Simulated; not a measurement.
The calculation used DFT PBE, scalar-relativistic, plane waves, PAW. All cells share a 420 eV cutoff and Γ-centred k meshes spaced about 0.3 Å⁻¹ or finer (0.25 for metals, 2π included). No spin polarisation.

A search over trial structures of MgZnS gave this relaxed cell.

```
Mg Zn S
1.0
     3.64191    0.00000    0.00000
     0.00000    3.64191    0.00000
     0.00000    0.00000    8.15942
Mg Zn S
2 2 2
Cartesian
  1.8210 0.0000 6.7600
  0.0000 1.8210 1.3994
  0.0000 1.8210 4.3734
  1.8210 0.0000 3.7860
  0.0000 1.8210 6.8622
  1.8210 0.0000 1.2973
```

Wave vectors count in units of this cell's reciprocal vectors.

Q: Does it survive phonon and random-displacement tests?

A: No. The phonons on a 2×2×1 q mesh of the computed 6-atom cell go imaginary, to 59i cm⁻¹ at q = (-0.50, -0.50, 0.00). (Phonon run: 8×8×4 k mesh, Gaussian smearing of 0.10 eV.) With atoms moved at random and symmetry off, it falls by 22 meV/atom into P-42_1m (No. 113). Conventional cell: a = 5.102 Å, c = 8.236 Å. Mg is surrounded by 5 S at 2.55–2.68 Å, 1 Zn at 3.07 Å, 2 Zn at 3.35 Å and 8 Mg at 3.59–3.72 Å; Zn has 1 S at 2.57 Å, 5 Zn at 2.66–2.69 Å and 1 Mg at 3.07 Å; S has 5 Mg at 2.55–2.68 Å and 1 Zn at 2.57 Å.

```
Mg Zn S
1.0
     5.10173    0.00000    0.00000
     0.00000    5.10173    0.00000
     0.00000    0.00000    8.23574
Mg Zn S
4 4 4
Direct
  0.24912 0.74912 0.33550
  0.75088 0.25088 0.33550
  0.25088 0.24912 0.66450
  0.74912 0.75088 0.66450
  0.81596 0.68404 0.03272
  0.18404 0.31596 0.03272
  0.68404 0.18404 0.96728
  0.31596 0.81596 0.96728
  0.25102 0.24898 0.33965
  0.74898 0.75102 0.33965
  0.24898 0.74898 0.66035
  0.75102 0.25102 0.66035
```

Phonons of metals hang on the k mesh and the smearing.

Wall time of the runs, where recorded: PBE cell relaxation (2 runs, 6 to 12 atoms), 16 to 35 s each on 1 to 4 threads; PBE phonon run, 1.8 min on 3 threads. They ran on Intel Xeon 6975P-C (Granite Rapids). Launch command of the longest: `dft run input.yaml --threads 3 --pin off --max-ram 7680MiB --backend cpu --events-out ev --progress --plain --runs-dir out`. Each time covers all that its run computed. The hosts were shared, and the program was a development build.
